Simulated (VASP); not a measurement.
# K2H (P3m1) in VASP: equation of state

How stiff is K2H in PBE, and what volume does it want? The cell is scaled to several volumes.

All numbers are computed with VASP 6.6.1; they aren't measurements. Logs are shortened: lines on timing, memory, paths and dates and some standing lists are left out, and cuts for length are marked.

### Step 1. The crystal as given

It takes space group P3m1 (No. 156, trigonal). Conventional cell: a = 4.457 Å, b = 4.457 Å, c = 7.785 Å, α = 90.00°, β = 90.00°, γ = 120.00°. K (site symmetry 3m) has 1 H at 2.71 Å as nearest neighbours. K (site symmetry 3m) has 3 H at 2.73 Å as nearest neighbours. H (site symmetry 3m) has 4 K at 2.71 to 2.73 Å as nearest neighbours.

The cell was built by a generator and needn't be a form met in nature.

### Step 2. Equation of state, PBE, 41.97 Å³/atom (volume scaled by 0.94)

File INCAR:

```
SYSTEM = K2H
ALGO = Normal ; EDIFF = 1E-7
ENCUT = 520 ; GGA = PE
ISIF = 2 ; ISMEAR = -1
LASPH = .True. ; LCHARG = .False.
LREAL = .False. ; LWAVE = .False.
NBANDS = 16 ; NELM = 100
PREC = Accurate ; SIGMA = 0.05
```

File KPOINTS:

```
k-points
0
Gamma
  7 7 4
  0 0 0
```

File POSCAR:

```
K2H
1.0
    4.3660544700      0.0000000000      0.0000000000
   -2.1830272350      3.7811142169      0.0000000000
    0.0000000000      0.0000000000      7.6261366315
K H
2 1
Direct
    0.3333300000      0.6666700000      0.0210400000
    0.6666700000      0.3333300000      0.4846100000
    0.3333300000      0.6666700000      0.3693500000
```

Potentials or basis: VASP PAW PBE potentials, release 64 (K_sv, H).

Started as:

```sh
> cat potpaw_PBE.64/K_sv/POTCAR potpaw_PBE.64/H/POTCAR > POTCAR
> mpirun -np 1 vasp_std > vasp.out
```

OUTCAR:

```text
SYSTEM = K2H
   EDIFF = 1E-7
   ENCUT = 520
   GGA = PE
   ISIF = 2
   ISMEAR = -1
   LASPH = .True.
   LREAL = .False.
   NELM = 100
   PREC = Accurate

 Found     60 irreducible k-points:

 Following reciprocal coordinates:
            Coordinates               Weight
  0.000000  0.000000  0.000000      1.000000
  0.142857 -0.000000  0.000000      4.000000
 -0.142857  0.142857  0.000000      2.000000
  0.285714  0.000000  0.000000      4.000000
 -0.285714  0.285714  0.000000      2.000000
  0.428571  0.000000  0.000000      4.000000
   k-points           NKPTS =     60   k-points in BZ     NKDIM =     60   number of bands    NBANDS=     16
   number of dos      NEDOS =    301   number of ions     NIONS =      3
   total plane-waves  NPLWV =  61440
   dimension x,y,z NGX =    32 NGY =   32 NGZ =   60
   dimension x,y,z NGXF=    64 NGYF=   64 NGZF=  120
   ions per type =               2   1
   NGX,Y,Z   is equivalent  to a cutoff of  12.18, 12.18, 13.08 a.u.
   NGXF,Y,Z  is equivalent  to a cutoff of  24.37, 24.37, 26.16 a.u.
 SYSTEM =  K2H
   PREC   = accura    normal or accurate (medium, high low for compatibility)
   ISTART =      0    job   : 0-new  1-cont  2-samecut
   ICHARG =      2    charge: 1-file 2-atom 10-const
   ISPIN  =      1    spin polarized calculation?
   LNONCOLLINEAR =      F non collinear calculations
   LSORBIT =      F    spin-orbit coupling
   LASPH  =      T    aspherical Exc in radial PAW
   ENCUT  =  520.0 eV  38.22 Ry    6.18 a.u.   8.12  8.12 14.18*2*pi/ulx,y,z
   NELM   =    100;   NELMIN=  2; NELMDL= -5     # of ELM steps
   EDIFF  = 0.1E-06   stopping-criterion for ELM
   LREAL  =      F    real-space projection
   EDIFFG = 0.1E-05   stopping-criterion for IOM
   NSW    =      0    number of steps for IOM
   IBRION =     -1    ionic relax: 0-MD 1-quasi-New 2-CG
   NFREE  =      0    steps in history (QN), initial steepest desc. (CG)
   ISIF   =      2    stress and relaxation
   ISYM   =      2    0-nonsym 1-usesym 2-fastsym
   POTIM  = 0.5000    time-step for ionic-motion
   TEBEG  =    0.0;   TEEND  =   0.0 temperature during run
   PSTRESS=    0.0 pullay stress
   NELECT =      19.0000    total number of electrons
   NUPDOWN=      -1.0000    fix difference up-down
   EMIN   =  10.00;   EMAX   =-10.00  energy-range for DOS
   EFERMI =   0.00;   METHOD = LEGACY
   ISMEAR =    -1;   SIGMA  =   0.05  broadening in eV -4-tet -1-fermi 0-gaus
   EFERMI_NEDOS =   21; number of points for ismear=-14 and -15
   IALGO  =     38    algorithm
   IMIX   =      4    mixing-type and parameters
     AMIX     =   0.40;   BMIX     =  1.00
     AMIX_MAG =   1.60;   BMIX_MAG =  1.00
  volume/ion in A,a.u.               =      41.97       283.20
  Fermi-wavevector in a.u.,A,eV,Ry     =   0.871609  1.647101 10.336368  0.759702
  Thomas-Fermi vector in A             =   1.990741
   LORBIT       =      0    0 simple, 1 ext, 2 COOP (PROOUT), +10 PAW based schemes
   GGA     = PE    functional components
   LHFCALC =     F    Hartree Fock is set to
   AEXX    =    0.0000 exact exchange contribution
   IVDW    =     0    specifies the selected vdW correction
   LEPSILON=     F    determine dielectric tensor
   LRPA    =     F    only Hartree local field effects (RPA)
 non-spin polarized calculation
  energy-cutoff  :      520.00
  volume of cell :      125.90
 maximum number of plane-waves:      3419
   NGX = 17   NGY = 17   NGZ = 29

 number of electron      19.0000002 magnetization

 Free energy of the ion-electron system (eV)
  ---------------------------------------------------
  ext. energy  EPLUGINS =         0.00000000
  ---------------------------------------------------
  free energy    TOTEN  =        -5.56738541 eV

  energy without entropy =       -5.55135745  energy(sigma->0) =       -5.55937143

 E-fermi :   0.2434     XC(G=0):  -6.0320

 val. band max:        0.2390908682   @ k =   0.1429  -0.4286   0.2500
 cond. band min:       0.2717960676   @ k =  -0.1429   0.4286   0.2500
 fundamental gap:      0.0327051993
 Fermi energy:         0.2434074001

 k-point     1 :       0.0000    0.0000    0.0000
  band No.  band energies     occupation
      1     -31.8008      2.00000
      2     -31.3674      2.00000
      3     -15.2755      2.00000
      4     -15.2755      2.00000
      5     -15.2493      2.00000
      6     -14.9190      2.00000
      7     -14.7863      2.00000
      8     -14.7863      2.00000
      9      -3.3365      2.00000
     10      -0.8292      2.00000
     11       0.7804      0.00004
     12       4.3131      0.00000
     13       4.5554      0.00000
     14       4.6340      0.00000
     15       4.6340      0.00000
     16       5.0510      0.00000

 k-point     2 :       0.1429   -0.0000    0.0000
  band No.  band energies     occupation
      1     -31.7994      2.00000
      2     -31.3660      2.00000
      3     -15.2967      2.00000
      4     -15.2805      2.00000
      5     -15.2448      2.00000
      6     -14.9171      2.00000
      7     -14.8092      2.00000
      8     -14.7912      2.00000
      9      -3.1705      2.00000
     10      -0.6488      2.00000
     11       0.9536      0.00000
     12       3.4810      0.00000
     13       4.0429      0.00000
     14       4.6423      0.00000
     15       4.8114      0.00000
     16       5.1278      0.00000

 k-point     3 :      -0.1429    0.1429    0.0000
  band No.  band energies     occupation
      1     -31.7994      2.00000
      2     -31.3660      2.00000
      3     -15.2967      2.00000
      4     -15.2805      2.00000
      5     -15.2448      2.00000
      6     -14.9171      2.00000
      7     -14.8092      2.00000
      8     -14.7912      2.00000
      9      -3.1705      2.00000
     10      -0.6488      2.00000
     11       0.9536      0.00000
     12       3.4810      0.00000
     13       4.0429      0.00000
     14       4.6423      0.00000
     15       4.8114      0.00000
     16       5.1278      0.00000

 k-point     4 :       0.2857    0.0000    0.0000
  band No.  band energies     occupation
      1     -31.7964      2.00000
      2     -31.3629      2.00000
      3     -15.3436      2.00000
      4     -15.2915      2.00000
      5     -15.2348      2.00000
      6     -14.9129      2.00000
      7     -14.8600      2.00000
      8     -14.8022      2.00000
      9      -2.7690      2.00000
     10      -0.1596      1.99937
     11       1.4316      0.00000
     12       2.5326      0.00000
     13       3.2172      0.00000
     14       4.0627      0.00000
     15       4.9460      0.00000
     16       5.0442      0.00000

 k-point     5 :      -0.2857    0.2857    0.0000
  band No.  band energies     occupation
      1     -31.7964      2.00000
      2     -31.3629      2.00000
      3     -15.3436      2.00000
      4     -15.2915      2.00000
      5     -15.2348      2.00000
      6     -14.9129      2.00000
      7     -14.8600      2.00000
      8     -14.8022      2.00000
      9      -2.7690      2.00000
     10      -0.1596      1.99937
     11       1.4316      0.00000
     12       2.5326      0.00000
     13       3.2172      0.00000
     14       4.0627      0.00000
     15       4.9460      0.00000
     16       5.0442      0.00000

 k-point     6 :       0.4286    0.0000    0.0000
  band No.  band energies     occupation
      1     -31.7939      2.00000
      2     -31.3604      2.00000
      3     -15.3807      2.00000
      4     -15.3003      2.00000
      5     -15.2269      2.00000
      6     -14.9097      2.00000
      7     -14.8998      2.00000
      8     -14.8110      2.00000
      9      -2.4129      2.00000
     10       0.5461      0.00469
     11       1.6067      0.00000
     12       1.9432      0.00000
     13       2.7942      0.00000
     14       3.4094      0.00000
     15       4.7062      0.00000
     16       5.3005      0.00000

 [... further k-points ...]

------------------------ aborting loop because EDIFF is reached ----------------------------------------

  FORCE on cell =-STRESS in cart. coord.  units (eV):
  Direction    XX          YY          ZZ          XY          YZ          ZX
  --------------------------------------------------------------------------------------
  -------------------------------------------------------------------------------------
  Total        0.3506411      0.3506982      0.2782929      0.0000494      0.0000223     -0.0000386
  in kB        4.4623116      4.4630375      3.5415974      0.0006284      0.0002835     -0.0004910
  external PRESSURE =       4.1556488 kB  Pullay stress =       0.0000000 kB

 VOLUME and BASIS-vectors are now :
 -----------------------------------------------------------------------------
  energy-cutoff  :      520.00
  volume of cell :      125.90
      direct lattice vectors                 reciprocal lattice vectors
     4.366054470  0.000000000  0.000000000     0.229039744  0.132236154  0.000000000
    -2.183027235  3.781114217  0.000000000     0.000000000  0.264472307  0.000000000
     0.000000000  0.000000000  7.626136631     0.000000000  0.000000000  0.131127994

 POSITION                                       TOTAL-FORCE (eV/Angst)
 -----------------------------------------------------------------------------------
     -0.00002      2.52076      0.16045         0.000003     -0.000002     -0.043382
      2.18305      1.26036      3.69570        -0.000045      0.000026      0.053234
     -0.00002      2.52076      2.81671         0.000041     -0.000024     -0.009852
 -----------------------------------------------------------------------------------
    total drift:                               -0.000002      0.000002     -0.000084

  FREE ENERGIE OF THE ION-ELECTRON SYSTEM (eV)
  ---------------------------------------------------
  free  energy   TOTEN  =        -5.5673854069 eV

  energy  without entropy=       -5.5513574487  energy(sigma->0) =       -5.55937143
```

It took 73 s on 1 thread of AMD EPYC 9R45 (Zen 5), shared host; peak memory 0.26 GiB.

Results:

```yaml
Free_energy: -5.5674 eV
Pressure: 0.4 GPa
Largest_force: 0.053 eV/Å
Band_gap_on_the_k_mesh: none (metal or under the smearing width)
```

### Step 3. Equation of state, PBE, 42.86 Å³/atom (volume scaled by 0.96)

File INCAR:

```
PREC = Accurate ; ENCUT = 520
EDIFF = 1E-7 ; ISMEAR = -1
SIGMA = 0.05 ; LREAL = False
LASPH = True ; NELM = 60
ALGO = Normal ; ISIF = 2
LWAVE = False ; LCHARG = False
GGA = PE ; NBANDS = 16
```

File KPOINTS:

```
Automatic mesh
0
Gamma
  7 7 4
```

File POSCAR:

```
K2H
1.0
    4.3968023455      0.0000000000      0.0000000000
   -2.1984011728      3.8077426591      0.0000000000
    0.0000000000      0.0000000000      7.6798435886
K H
2 1
Direct
    0.3333300000      0.6666700000      0.0210400000
    0.6666700000      0.3333300000      0.4846100000
    0.3333300000      0.6666700000      0.3693500000
```

Potentials or basis: VASP PAW PBE potentials, release 64 (K_sv, H).

Started as:

```sh
> cat potpaw_PBE.64/K_sv/POTCAR potpaw_PBE.64/H/POTCAR > POTCAR
> mpirun -np 1 vasp_std > vasp.out
```

Run time: 91 s. Hardware: 1 thread of AMD EPYC 9R45 (Zen 5), shared host; peak memory 0.29 GiB.

The run converged. Its results:

- Free energy: -5.5735 eV
- Pressure: 0.3 GPa
- Largest force: 0.034 eV/Å
- Band gap on the k mesh: none (metal or under the smearing width)

### Step 4. Equation of state, PBE, 43.75 Å³/atom (volume scaled by 0.98)

File INCAR:

```
SYSTEM = K2H
PREC     = Accurate       ! precision mode
ENCUT    = 520            ! plane-wave cutoff, eV
EDIFF    = 1E-7           ! SCF threshold, eV
ISMEAR   = -1             ! smearing method
SIGMA    = 0.05           ! smearing width, eV
LREAL    = .FALSE.        ! projectors in reciprocal space
LASPH    = .TRUE.         ! aspherical terms in the spheres
NELM     = 100            ! most SCF steps
ALGO     = Normal         ! electronic algorithm
ISIF     = 2              ! what is computed and relaxed
LWAVE    = .FALSE.        ! write WAVECAR
LCHARG   = .FALSE.        ! write CHGCAR
GGA      = PE             ! functional
NBANDS   = 16             ! bands
```

File KPOINTS:

```
regular mesh
0
G
  7 7 4
  0 0 0
```

File POSCAR:

```
K2H
1.0
    4.4271260785      0.0000000000      0.0000000000
   -2.2135630393      3.8340037832      0.0000000000
    0.0000000000      0.0000000000      7.7328097008
K H
2 1
Direct
    0.3333300000      0.6666700000      0.0210400000
    0.6666700000      0.3333300000      0.4846100000
    0.3333300000      0.6666700000      0.3693500000
```

Started as:

```sh
> cat potpaw_PBE.64/K_sv/POTCAR potpaw_PBE.64/H/POTCAR > POTCAR
> mpirun -np 1 vasp_std > vasp.out
```

It took 90 s on 1 thread of AMD EPYC 9R45 (Zen 5), shared host; peak memory 0.29 GiB.

Results (log left out):

```yaml
Free_energy: -5.5770 eV
Pressure: 0.1 GPa
Largest_force: 0.017 eV/Å
Band_gap_on_the_k_mesh: none (metal or under the smearing width)
```

### Step 5. Equation of state, PBE, 45.54 Å³/atom (volume scaled by 1.02)

File INCAR:

```
ALGO = Normal ; EDIFF = 1E-7
ENCUT = 520 ; GGA = PE
ISIF = 2 ; ISMEAR = -1
LASPH = T ; LCHARG = F
LREAL = F ; LWAVE = F
NBANDS = 16 ; NELM = 80
PREC = Accurate ; SIGMA = 0.05
```

File KPOINTS:

```
k-points
0
Gamma
  7 7 4
```

File POSCAR:

```
K2H
1.0
    4.4865576814      0.0000000000      0.0000000000
   -2.2432788407      3.8854730629      0.0000000000
    0.0000000000      0.0000000000      7.8366181913
K H
2 1
Direct
    0.3333300000      0.6666700000      0.0210400000
    0.6666700000      0.3333300000      0.4846100000
    0.3333300000      0.6666700000      0.3693500000
```

Started as:

```sh
> cat potpaw_PBE.64/K_sv/POTCAR potpaw_PBE.64/H/POTCAR > POTCAR
> mpirun -np 1 vasp_std > vasp.out
```

It took 91 s on 1 thread of AMD EPYC 9R45 (Zen 5), shared host; peak memory 0.29 GiB.

Results (log left out):

- Free energy: -5.5773 eV
- Pressure: -0.1 GPa
- Largest force: 0.016 eV/Å
- Band gap on the k mesh: none (metal or under the smearing width)

### Step 6. Equation of state, PBE, 46.43 Å³/atom (volume scaled by 1.04)

File INCAR:

```
SYSTEM = K2H
  PREC = Accurate
  ENCUT = 520
  EDIFF = 1E-7
  ISMEAR = -1
  SIGMA = 0.05
  LREAL = .FALSE.
  LASPH = .TRUE.
  NELM = 60
  ALGO = Normal
  ISIF = 2
  LWAVE = .FALSE.
  LCHARG = .FALSE.
  GGA = PE
  NBANDS = 16
```

File KPOINTS:

```
Automatic mesh
0
G
  7 7 4
  0 0 0
```

File POSCAR:

```
K2H
1.0
    4.5156919892      0.0000000000      0.0000000000
   -2.2578459946      3.9107041144      0.0000000000
    0.0000000000      0.0000000000      7.8875067483
K H
2 1
Direct
    0.3333300000      0.6666700000      0.0210400000
    0.6666700000      0.3333300000      0.4846100000
    0.3333300000      0.6666700000      0.3693500000
```

Potentials or basis: VASP PAW PBE potentials, release 64 (K_sv, H).

Started as:

```sh
> cat potpaw_PBE.64/K_sv/POTCAR potpaw_PBE.64/H/POTCAR > POTCAR
> mpirun -np 1 vasp_std > vasp.out
```

Run time: 92 s. Hardware: 1 thread of AMD EPYC 9R45 (Zen 5), shared host; peak memory 0.29 GiB.

It converged, with:

* Free energy: -5.5745 eV
* Pressure: -0.2 GPa
* Largest force: 0.029 eV/Å
* Band gap on the k mesh: none (metal or under the smearing width)

### Step 7. Equation of state, PBE, 47.32 Å³/atom (volume scaled by 1.06)

File INCAR:

```
  PREC = Accurate
  ENCUT = 520
  EDIFF = 1E-7
  ISMEAR = -1
  SIGMA = 0.05
  LREAL = False
  LASPH = True
  NELM = 100
  ALGO = Normal
  ISIF = 2
  LWAVE = False
  LCHARG = False
  GGA = PE
  NBANDS = 16
```

File KPOINTS:

```
regular mesh
0
Gamma
  7 7 4
```

File POSCAR:

```
K2H
1.0
    4.5444551340      0.0000000000      0.0000000000
   -2.2722275670      3.9356137294      0.0000000000
    0.0000000000      0.0000000000      7.9377469993
K H
2 1
Direct
    0.3333300000      0.6666700000      0.0210400000
    0.6666700000      0.3333300000      0.4846100000
    0.3333300000      0.6666700000      0.3693500000
```

Started as:

```sh
> cat potpaw_PBE.64/K_sv/POTCAR potpaw_PBE.64/H/POTCAR > POTCAR
> mpirun -np 1 vasp_std > vasp.out
```

It took 91 s on 1 thread of AMD EPYC 9R45 (Zen 5), shared host; peak memory 0.3 GiB.

The run converged. Its results:

| Item | Value |
| --- | --- |
| Free energy | -5.5700 eV |
| Pressure | -0.3 GPa |
| Largest force | 0.042 eV/Å |
| Band gap on the k mesh | none (metal or under the smearing width) |

### Step 8. Equation of state, PBE

Potentials or basis: VASP PAW PBE potentials, release 64 (K_sv, H).

No new run: the results of the series are fitted here.

Results:

```
Equilibrium volume                        : 44.70 Å³/atom
Bulk modulus at fixed shape and positions : 6.3 GPa
Pressure derivative of the bulk modulus   : 3.7
```

Energy against volume, from the lowest point:
```
volume (Å³/atom)  energy (meV/atom)
          41.965               3.60
          42.858               1.58
          43.751               0.40
          44.644               0.00
          45.537               0.29
          46.430               1.22
          47.323               2.74
```

Caveat: the cell was scaled at fixed shape and fractional positions, which overstates the stiffness of a crystal with free parameters, most of all of layers and chains.
